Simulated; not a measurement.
# Ag/AlN/Au: conductance against the thickness of the layer, part 3 of 6

Wanted: T(E), the conductance and its decay constant for Ag/AlN/Au. The lower electrode is Ag fcc(001), the upper one Au fcc(001); the barrier is AlN rock salt(001) (non-polar). In the first transport cell, after relaxation, the nearest pair of electrode and barrier is Ag–N at 3.05 Å, at a slant, at the lower face and Au–Al at 3.11 Å, at a slant, at the upper one. All share a net of side 2.906 Å, which strains the lower electrode by -1.0 %, the upper one by -1.2 % and the barrier by +1.0 %, against typed lattice constants near PBE's. The first steps treat the bulk electrodes alone.

PBE DFT, plane waves, PAW files (the session's first sound run).

So far. Step 4 (Relaxation): The largest force component on a free atom ends at 0.035 eV/Å. At one or more of this run's solves the program warned of density in the dipole ramp over its bound, where dipole, forces and levels can be off.

## (5) Transmission over a wide range of energy

This step: PBE DFT, plane waves, PAW files; ballistic transmission by layer matching between semi-infinite leads.

System of this step: Ag/AlN/Au. The cell holds 24 atoms: 8 Ag, 4 N, 4 Al and 8 Au. Cell: a = 2.906 Å, b = 2.906 Å, c = 55.028 Å, α = 90.0°, β = 90.0°, γ = 90.0°. Regions: left electrode, 8 atoms (8 Ag); barrier, 8 atoms (4 N and 4 Al); right electrode, 8 atoms (8 Au). Vacuum lies along c.

The relaxed core is set between ideal electrode layers (this cell holds 4 atomic planes between the electrodes; where that differs from the relaxed slab, whole periods were copied in or cut out without a new relaxation), which the solver continues as semi-infinite leads. A wide energy window on a coarse mesh (12×12) shows where the Fermi level lies against the barrier's bands; the projected density of states shows how far the metals' states reach in.

Contents of input.yaml:

```yaml
crystal:
  lattice:
    - [2.906, 0.0, 0.0]
    - [0.0, 2.906, 0.0]
    - [0.0, 0.0, 55.0275138771]
  atoms:
    - { symbol: Ag, position: [0.5, 0.5, 0.1272090906] }
    - { symbol: Ag, position: [0.0, 0.0, 0.1653077453] }
    - { symbol: Ag, position: [0.5, 0.5, 0.2034064001] }
    - { symbol: Ag, position: [0.0, 0.0, 0.2415050548] }
    - { symbol: Ag, position: [0.5, 0.5, 0.2796037095] }
    - { symbol: Ag, position: [0.0, 0.0, 0.3177023642] }
    - { symbol: Ag, position: [0.5, 0.5, 0.3558010189] }
    - { symbol: Ag, position: [0.0, 0.0, 0.3932143253] }
    - { symbol: "N", position: [0.5, 0.0, 0.441952374] }
    - { symbol: Al, position: [0.0, 0.5, 0.4429717582] }
    - { symbol: "N", position: [0.0, 0.5, 0.4792524544] }
    - { symbol: Al, position: [0.5, 0.0, 0.4796015271] }
    - { symbol: "N", position: [0.5, 0.0, 0.515977834] }
    - { symbol: Al, position: [0.0, 0.5, 0.5164497294] }
    - { symbol: "N", position: [0.0, 0.5, 0.5529987174] }
    - { symbol: Al, position: [0.5, 0.0, 0.5534013275] }
    - { symbol: Au, position: [0.5, 0.5, 0.6033415128] }
    - { symbol: Au, position: [0.0, 0.0, 0.6418005339] }
    - { symbol: Au, position: [0.5, 0.5, 0.6802989298] }
    - { symbol: Au, position: [0.0, 0.0, 0.7187973257] }
    - { symbol: Au, position: [0.5, 0.5, 0.7572957216] }
    - { symbol: Au, position: [0.0, 0.0, 0.7957941176] }
    - { symbol: Au, position: [0.5, 0.5, 0.8342925135] }
    - { symbol: Au, position: [0.0, 0.0, 0.8727909094] }
kpoints:
  mp_grid: { grid: [10, 10, 1] }
scf:
  occupations: { method: fermi_dirac, width: 0.1 }
  max_iter: 150
hamiltonian:
  xc: pbe
output:
  transmission:
    kmesh: [12, 12]
    e_range: [-3, 3]
    de: 0.1
    leads: [[3, 4], [20, 21]]
  dos: { projected: true, e_range: [-6, 5], de: 0.05 }
  write_potential: true
  write_density: true
  volumetric_format: npy
  elf: true
```

Run with:

```
> dft run input.yaml --threads 4 --pin off --max-ram 10240MiB --backend cpu --events-out ev --progress --plain --runs-dir out
```

Numbers of over 12 decimals in the logs are rounded to 6 here.

Log:

```text
[...]
Crystal: 24 atoms, lattice volume = 464.698 Å³
Basis set: ecut = 420 eV, 8963 PW (Γ)
Bands: 202, of which v1, the nominal top of the filled ones, is band 168 counted from 1 (167 counted from 0)
Symmetry: 4 space group operations
[...]
k-points: 36 of 100
[...]
SCF iter   1: F=—  HF=-169611.810417 eV  |F-HF|=—  |Δ(HF+E_count)|=         —  Δρ=3.81e-3  dr2=4.60e0  ethr=1.77e-3  ⟨swp⟩=6.4  Hψ=28615  notcnv=0  defer=268
[...]
SCF iter   9: F=-169611.712816 eV  HF=-169611.712816 eV  |F-HF|=3.11e-8  |Δ(HF+E_count)|=   3.68e-8  Δρ=1.89e-6  dr2=4.73e-8  ethr=2.98e-11  ⟨swp⟩=12.8  Hψ=29881  notcnv=0
SCF 1 converged in 9 iterations: F = -169611.712816 eV  dr2 = 4.73e-8
[...]
transmission: 218 of 2156 steps passed
transmission: 434 of 2156 steps passed
[...]
transmission: 2156 of 2156 steps passed
WARN: The output density's exchange-correlation potential varies sharply where the density is thin. Do not read a vacuum level from v_tot or v_xc, or from such a field of the output density. On a cell that repeats whose density bears no net charge and no dipole along the vacuum's axis use v_es (v_loc + v_h of the components); under efield.dipole_correction with no amplitude use v_es + v_field, which holds any externa [...]
SCF converged after 9 iterations
Free energy (F): -169611.712816 eV
[...]
Internal energy: -169611.504015 eV  (E = F + TS)
E sigma→0 (E₀):  -169611.608416 eV
Entropy (-TS):   -0.208802 eV (-8.700 meV/atom)
Fermi energy:    11.615190 eV
[...]
--- Band table (eV; the first three rows and the last of 36) ---
  k-point 0: bands = [... 164 lower, 9.7664, 9.8715, 9.8743, 9.9328, 9.9336, 9.9427, 10.5587, 10.5630, ... 30 higher]
  k-point 1: bands = [... 164 lower, 9.7534, 9.7862, 9.8779, 9.9520, 9.9615, 10.2672, 10.4110, 10.5497, ... 30 higher]
  k-point 2: bands = [... 164 lower, 9.7289, 9.8087, 9.9843, 10.0125, 10.1582, 10.5094, 10.9749, 11.0460, ... 30 higher]
  k-point 35: bands = [... 164 lower, 13.6407, 13.7336, 14.2938, 14.3463, 14.5475, 14.6152, 15.3669, 15.4904, ... 30 higher]
--- Transmission ---
  basis      : 69 plane waves across, 44 finite elements along
  points     : 49, standing for a mesh of 12 x 12
  energies   : 61 from -3.000000 to 3.000000 eV about the Fermi level, 0.100000 eV apart; the leads are filled to 0.000000 eV, and channels, transmission and decay are at 0.000000 eV
  crystal 0  : Ag1, at the sites [3, 4], period 2.0965 Å, over 14.68 Å; its Hamiltonian steps by up to 14.9 meV
    offset         : up to 0.0000 Å between an atom of the period and one for which it stands
    channels       : 9.236111e-1 a spin
    conductance    : none, the energies end too early or step too widely for 300 K: set another output.transmission.e_range or a lower de, or, where they end at an eighth of basis.ecutwfc, a higher one
    slowest decay  : 0.1330 /Å at (0.4167, 0.4167)
  crystal 1  : Au1, at the sites [20, 21], period 2.1185 Å, over 16.95 Å; its Hamiltonian steps by up to 2.5 meV
[...]
channels       : 8.402778e-1 a spin
[...]
slowest decay  : 0.0646 /Å at (0.5000, 0.1667)
  junction   : crystal 0 to crystal 1, 13.64 to 39.19 Å
    transmission   : 2.453318e-3 a spin
[...]
```

The job ended after 4.5 min (4 threads of Arm Neoverse V1, shared host; peak memory 4.6 GiB).

Numbers from this step:

* free energy: -169611.7128 eV
* Fermi energy: 11.62 eV
* level to which the leads are filled: 0 eV from the Fermi level
* transmission at the Fermi level (a spin, zone mean): 0.002453
* channels of the lower lead: 0.9236
* channels of the upper lead: 0.8403
* potential step in the lower lead: 14.9 meV
* potential step in the upper lead: 2.5 meV

One spin. Transmission, zone mean against energy, zero at the Fermi level:

```
energy (eV)  transmission, zone mean
      -3.00                    0.307
      -2.80                    0.228
      -2.60                    0.290
      -2.40                    0.300
      -2.20                    0.312
      -2.10                    0.374
      -2.00                    0.349
      -1.80                    0.357
      -1.60                    0.246
      -1.30                    0.169
      -1.10                   0.0427
      -0.90                   0.0152
      -0.70                  0.00802
      -0.50                  0.00501
      -0.30                  0.00351
      -0.10                  0.00273
       0.00                  0.00245
       0.10                  0.00227
       0.30                  0.00209
       0.50                  0.00208
       0.70                  0.00215
       0.90                  0.00213
       1.10                  0.00253
       1.30                  0.00281
       1.60                  0.00218
       1.80                  0.00314
       2.00                  0.00298
       2.20                  0.00327
       2.40                  0.00289
       2.60                  0.00346
       2.80                  0.00361
       3.00                  0.00376
```

One spin. Open channels, zone mean against energy, zero at the Fermi level:

```
energy (eV)  lower lead  upper lead
      -3.00        2.17        2.22
      -2.80       0.785        2.08
      -2.60       0.535        2.36
      -2.40       0.535        1.92
      -2.20       0.535        2.31
      -2.00       0.562        2.07
      -1.80       0.646        1.03
      -1.60       0.701       0.618
      -1.30       0.757       0.701
      -1.10       0.757       0.812
      -0.90       0.757       0.812
      -0.70       0.812       0.840
      -0.50       0.840       0.840
      -0.30       0.868       0.868
      -0.10       0.924       0.896
       0.00       0.924       0.840
       0.10       0.868       0.896
       0.30       0.951       0.951
       0.50       0.951       0.951
       0.70       0.951        1.01
       0.90        1.01           1
       1.10       0.951        1.06
       1.30       0.924        1.10
       1.60       0.917       0.958
       1.80       0.958       0.958
       2.00       0.958       0.931
       2.20       0.875       0.986
       2.40       0.819       0.903
       2.60       0.903       0.931
       2.80       0.875        1.12
       3.00       0.708        1.15
```

Transmission over k1 and k2. At 0.0000 eV from the Fermi level; zeros and values more than six decades under the largest are shown at that floor.

log10 of the mean of each cell; the least values stand at a floor. Values, 12 rows by 12 columns:
```
-7.4 -7.4 -4.8 -3.8 -5.4 -3.1 -2.7 -3.1 -5.4 -3.8 -4.8 -7.4
-7.4 -4.7 -3.8 -3.4 -4.8 -2.6 -2.2 -2.6 -4.8 -3.4 -3.8 -4.7
-7.4 -3.4 -4.4 -4.2 -2.9 -2.1 -1.9 -2.1 -2.9 -4.2 -4.4 -3.4
-7.4 -5.0 -4.3 -2.7 -2.4 -2.8 -4.5 -2.8 -2.4 -2.7 -4.3 -5.0
-7.4 -2.8 -3.1 -2.0 -2.3 -2.6 -1.8 -2.6 -2.3 -2.0 -3.1 -2.8
-7.4 -2.4 -2.8 -1.8 -2.5 -2.0 -1.4 -2.0 -2.5 -1.8 -2.8 -2.4
-7.4 -2.8 -3.1 -2.0 -2.3 -2.6 -1.8 -2.6 -2.3 -2.0 -3.1 -2.8
-7.4 -5.0 -4.3 -2.7 -2.4 -2.8 -4.5 -2.8 -2.4 -2.7 -4.3 -5.0
-7.4 -3.4 -4.4 -4.2 -2.9 -2.1 -1.9 -2.1 -2.9 -4.2 -4.4 -3.4
-7.4 -4.7 -3.8 -3.4 -4.8 -2.6 -2.2 -2.6 -4.8 -3.4 -3.8 -4.7
-7.4 -7.4 -4.8 -3.8 -5.4 -3.1 -2.7 -3.1 -5.4 -3.8 -4.8 -7.4
-7.4 -7.4 -7.4 -7.4 -7.4 -7.4 -7.4 -7.4 -7.4 -7.4 -7.4 -7.4
```
Columns: k1 (b1) from -0.5 to 0.417; rows upwards: k2 (b2) from -0.5 to 0.417.

Open channels of the lower lead over k1 and k2. At 0.0000 eV from the Fermi level.

Ten even steps from '_' (0.00) to '@' (2.00):
```
____++++++++++++++++++__
__++++++++++++++++++++++
__++++++++++++++++++++++
@@++++++++++++++++++++++
@@++++++++++++++++++++++
__++++++++++++++++++++++
@@++++++++++++++++++++++
@@++++++++++++++++++++++
__++++++++++++++++++++++
__++++++++++++++++++++++
____++++++++++++++++++__
________@@@@__@@@@______
```
Columns: k1 (b1) from -0.5 to 0.417; rows upwards: k2 (b2) from -0.5 to 0.417.

Open channels of the upper lead over k1 and k2. At 0.0000 eV from the Fermi level.

Values, 12 rows by 12 columns:
```
0.00 1.00 1.00 1.00 1.00 1.00 1.00 1.00 1.00 1.00 1.00 1.00
0.00 1.00 1.00 1.00 1.00 1.00 1.00 1.00 1.00 1.00 1.00 1.00
0.00 1.00 1.00 1.00 1.00 1.00 1.00 1.00 1.00 1.00 1.00 1.00
0.00 1.00 1.00 1.00 1.00 1.00 1.00 1.00 1.00 1.00 1.00 1.00
0.00 1.00 1.00 1.00 1.00 1.00 1.00 1.00 1.00 1.00 1.00 1.00
0.00 1.00 1.00 1.00 1.00 1.00 1.00 1.00 1.00 1.00 1.00 1.00
0.00 1.00 1.00 1.00 1.00 1.00 1.00 1.00 1.00 1.00 1.00 1.00
0.00 1.00 1.00 1.00 1.00 1.00 1.00 1.00 1.00 1.00 1.00 1.00
0.00 1.00 1.00 1.00 1.00 1.00 1.00 1.00 1.00 1.00 1.00 1.00
0.00 1.00 1.00 1.00 1.00 1.00 1.00 1.00 1.00 1.00 1.00 1.00
0.00 1.00 1.00 1.00 1.00 1.00 1.00 1.00 1.00 1.00 1.00 1.00
0.00 0.00 0.00 0.00 0.00 0.00 0.00 0.00 0.00 0.00 0.00 0.00
```
Columns: k1 (b1) from -0.5 to 0.417; rows upwards: k2 (b2) from -0.5 to 0.417.

Projected DOS an atom over height of the atomic layer and energy from the Fermi level. Layers: Ag Ag Ag Ag Ag Ag Ag Ag AlN AlN AlN AlN Au Au Au Au Au Au Au Au; projections on atoms miss part of the total, and the computed bands can run out at the top of the range; a column is the mean of 2 neighbouring layers, the last of those left over.

Ten even steps from '0' (0.04 states/eV) to '9' (4.11 states/eV), each cell a mean:
```
0000000000
0000000000
0000000000
0000000000
0000000000
0000000000
0000000000
0000000000
0000000000
0000000000
0000000000
0000000000
0000000000
0000112333
0000115557
3332115446
9777115555
8778115445
8888006775
6777004554
6557004333
4776004443
```
Columns: height of the atomic layer (Å) from 8.05 to 47.0 (not evenly spaced); rows upwards: energy from the Fermi level (eV) from -6 to 5.05.

Electrostatic potential energy in the ca plane at fractional y = 0.000, with atoms of Ag and N and Al and Au within 0.2 Å of it. With pseudopotentials it is smooth inside the atoms' cores, unlike the true potential.

Ten even steps from '0' (-39 eV) to '9' (15 eV), each cell a mean:
```
99999988899999999988999999999720004899999510
98899876689988998766799999999852137999999741
62378766668732687666689999999987689999999987
30048678768500386687679999999999999999999999
40158667768610487677679999999998889999999998
86689766678866898666689999999974458999999864
99999887889999999878899999999730016999999620
99999999999999999999999999999610004899999500
```
Columns run along c (16.0 Å, from fractional 0.43 to 0.72 of the cell; values clipped at the 3rd and 97th percentile), rows up along a (2.9 Å). Atoms in or near the plane, at fractional coordinates: N at (0.44, 0.50), Al at (0.48, 0.50), N at (0.52, 0.50), Al at (0.55, 0.50), Au at (0.64, 0.00), Au at (0.72, 0.00).

Valence density in the ca plane at fractional y = 0.000, with atoms of Ag and N and Al and Au within 0.2 Å of it. It is the smooth field of the valence electrons, not physical close to the nuclei.

Ten steps, logarithmic in the rise over the least value, from '0' (0 e/Å³) to '9' (18 e/Å³), each cell a mean:
```
14799731000136998410111110111101111100111000
12566421000124675210133321111111333211111000
11233210111112332101355532100013455321000000
00111100111101111001356642100023566421000000
01122110111111221001356532100023565421000000
12355311000113554201244421100112344211000000
13688621000125887410122211111111222111111000
14899731000137998510011100011100111000111000
```
Columns run along c (16.0 Å, from fractional 0.30 to 0.59 of the cell), rows up along a (2.9 Å). Atoms in or near the plane, at fractional coordinates: Ag at (0.32, 0.00), Ag at (0.39, 0.00), N at (0.44, 0.50), Al at (0.48, 0.50), N at (0.52, 0.50), Al at (0.55, 0.50).

ELF in the ca plane at fractional y = 0.000, with atoms of Ag and N and Al and Au within 0.2 Å of it. It is the smooth field of the valence electrons, not physical close to the nuclei.

Values, 5 rows by 16 columns, each cell a mean:
```
0.30 0.62 0.25 0.16 0.27 0.62 0.27 0.31 0.42 0.14 0.15 0.27 0.44 0.13 0.19 0.09
0.19 0.27 0.18 0.16 0.19 0.27 0.14 0.63 0.71 0.31 0.07 0.67 0.72 0.32 0.06 0.20
0.18 0.17 0.19 0.16 0.18 0.16 0.13 0.62 0.51 0.42 0.09 0.72 0.49 0.43 0.03 0.26
0.22 0.39 0.19 0.16 0.21 0.39 0.17 0.57 0.72 0.24 0.10 0.57 0.73 0.24 0.11 0.16
0.33 0.71 0.27 0.15 0.29 0.71 0.30 0.20 0.25 0.11 0.15 0.16 0.26 0.11 0.18 0.07
```
Columns run along c (16.0 Å, from fractional 0.30 to 0.59 of the cell), rows up along a (2.9 Å). Atoms in or near the plane, at fractional coordinates: Ag at (0.32, 0.00), Ag at (0.39, 0.00), N at (0.44, 0.50), Al at (0.48, 0.50), N at (0.52, 0.50), Al at (0.55, 0.50).

At the Fermi level the transmission is 0.0025, as a zone mean for one spin on this coarse mesh. At the Fermi level the layers of this cell's barrier hold from 0.018 to 0.079 states an eV and atom. In the worse lead the potential repeats within 15 meV, which the program lets pass.

(Continued in part 4 of 6.)

[Logs are printed without paths, hosts, clocks, repeated set-up lines and the standing remarks that a program may print on its own settings, such as how far it seeks lower states.]

[Hosts, paths, dates, database ids (printed as entryN), source tags and the programs' standing remarks are cut or masked in the printed files.]
